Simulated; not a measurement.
# NiCl2, rutile type: relaxing cell and atoms

Aim: in NiCl2, rutile type, a borrowed structure type, volume estimated, relax cell and atoms, then read levels, charges and fields where it ends.

Method: DFT, r2SCAN, collinear spin, plane waves, PAW.

## (1) The system as given

The structure is tetragonal, space group P4_2/mnm (No. 136). The conventional cell has a = 5.748 Å, b = 5.748 Å, c = 3.779 Å, α = 90.00°, β = 90.00°, γ = 90.00°. Ni (site symmetry mmm) is surrounded by 6 Cl at 2.47 Å. Cl (site symmetry m2m) is surrounded by 3 Ni at 2.47 Å.

Its coordinates follow in the input file.

It starts from an earlier solution of the starting cell (checkpoint.read).

## (2) The relaxation

input.yaml

```yaml
crystal:
  lattice:
    - [5.74808741, 0.0, 0.0]
    - [0.0, 5.74808741, 0.0]
    - [0.0, 0.0, 3.7785149]
  atoms:
    - { symbol: Ni, position: [0.0, 0.0, 0.0], spin: 2.0 }
    - { symbol: Ni, position: [0.5, 0.5, 0.5], spin: -2.0 }
    - { symbol: Cl, position: [0.304, 0.304, 0.0] }
    - { symbol: Cl, position: [0.696, 0.696, 0.0] }
    - { symbol: Cl, position: [0.804, 0.196, 0.5] }
    - { symbol: Cl, position: [0.196, 0.804, 0.5] }
kpoints:
  mp_grid: { grid: [4, 4, 6], shift: [0, 0, 0] }
magnetization:
  spin_polarized: true
scf:
  occupations: { method: fermi_dirac }
  lower_state_search: "off"
hamiltonian:
  pseudopotentials: { kind: paw }
  xc: r2scan
basis:
  ecutwfc: 500
  fft_grid_basis: typed
relax:
  max_steps: 80
  cell: { p_target: 0.0 }
  f_tol: 0.03
output:
  forces: true
  stress: true
  eigenvalues: true
  bader: true
  populations: true
  elf: true
  write_potential: true
  volumetric_format: npy
  dos:
    e_range: [-12, 8]
    de: 0.05
    projected: { site_lists: { Cl: [Cl], Ni: [Ni] } }
checkpoint:
  read: saved_state
```

Started as:

```
> dft run input.yaml --threads 2 --pin off --max-ram 4096MiB --backend cpu --events-out ev --progress --plain --runs-dir out
```

Q: Predict the outcome of this session. Wanted: moves; energy gained; largest move; cell; volume; pressure at the end; gap; least direct gap; Bader charges.

**Answer**, as computed:

```
                                      quantity                                                                      value
                                         moves                                                                          4
                                 energy gained                                                              39.7 meV/atom
                                  largest move                                                                     0.00 Å
          space group (0.01 Å), before / after                                                        P4_2/mnm / P4_2/mnm
                                          cell  a = 5.685 Å, b = 5.685 Å, c = 3.544 Å, α = 90.00°, β = 90.00°, γ = 90.00°
                                        volume                                                     19.09 Å³/atom (-8.2 %)
                           pressure at the end                                                                  -0.01 GPa
formation energy (elements from separate runs)                                                              -1.00 eV/atom
                                    gap (mesh)                                                          1.72 eV, indirect
                              least direct gap                                                                    1.75 eV
                                 Bader charges                                                       Ni +1.14, Cl -0.57 e
                                    net moment                                                           0.00 μB per cell
                                largest moment                                                1.56 μB on Ni (Bader basin)
```

The volume shrank by 8.2 %, and the atoms end where they began within the cell; the energy fell by 39.7 meV per atom. With 8 symmetry operations imposed, the end may be a saddle point towards distortions that break them. There is a gap of 1.72 eV, with the least direct gap at 1.75 eV; within 0.7 eV of the edges the states project mainly on Cl p (57 %) and Ni d (43 %) below and Ni d (77 %) and Cl p (18 %) above. Spin sits mostly on Ni (1.56 μB); the arrangement is compensated, with 0.00 μB net per cell. Set against separate runs on the elements (Ni fcc, Cl2 molecule), it forms at -1.00 eV per atom, so it holds against falling apart into elements.

Limits of this run: one start, so the state may not be the lowest; gaps of Fe, Co and Ni magnets can come out low on these datasets.

Time and hardware: the run behind this (6 atoms in its input) took 3.8 min of wall time on 2 threads of Arm Neoverse V1. The host was shared with other jobs. The program was a development build.
